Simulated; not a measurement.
The system is GePd.

```
Ge Pd
1.0
     3.17167    0.00000    0.00000
     0.00000    3.17167    0.00000
     0.00000    0.00000    3.17167
Ge Pd
1 1
Direct
  0.00000 0.00000 0.00000
  0.50000 0.50000 0.50000
```

The cell was built by a generator and needn't be a form met in nature.

| Property | Result |
| --- | --- |
| Program | unnamed code |
| Task | relaxation of cell and atoms |
| Functional | r2SCAN |
| Dispersion | D3(BJ)-ATM |
| Potentials or basis | built-in PAW |
| Cutoff | 500 eV (not typed: the program's choice for these potentials) |
| k mesh | 8 × 8 × 8 |
| Occupations | fermi-dirac, width 0.05 eV |
| Spin | no spin polarisation |

At the start: volume 15.95 Å³/atom.

Question: Where does the relaxation end?

Answer: It ends after 5 steps and the volume is 15.37 Å³/atom (-3.7 %); space group Pm-3m (No. 221, to 0.05 Å).

The path:
```csv
step,energy change (eV),largest force (eV/Å),volume (Å³)
1,0.0000,0.0000,31.91
2,-0.0112,0.0000,29.92
3,-0.0202,0.0000,30.79
4,-0.0203,0.0000,30.73
5,-0.0191,0.0000,30.73
```

Final structure:
```yaml
crystal:
  lattice:
    - [3.13228, 0.00000, 0.00000]
    - [0.00000, 3.13228, 0.00000]
    - [0.00000, 0.00000, 3.13228]
  atoms:
    - { symbol: Ge, position: [0.00000, 0.00000, 0.00000] }
    - { symbol: Pd, position: [0.50000, 0.50000, 0.50000] }
```

Caveat: the plane-wave basis is chosen anew once the cell has moved, so the energies of steps on either side of that aren't comparable; pairwise dispersion overbinds metals, which lowers pressure and volume; the PAW data sets come from PBE, with cores solved anew for the run's functional, which leaves a small shift of forces and pressure.

Timing: the run behind this (2 atoms in its input) took 9.2 s of wall time on 2 threads of Arm Neoverse V1, with a peak memory of 0.35 GiB. The command was `dft run input.yaml --threads 2 --pin off --max-ram 5632MiB --backend cpu --events-out ev --progress --plain --runs-dir out`. The host was shared, so the time is rough. The program was a development build.
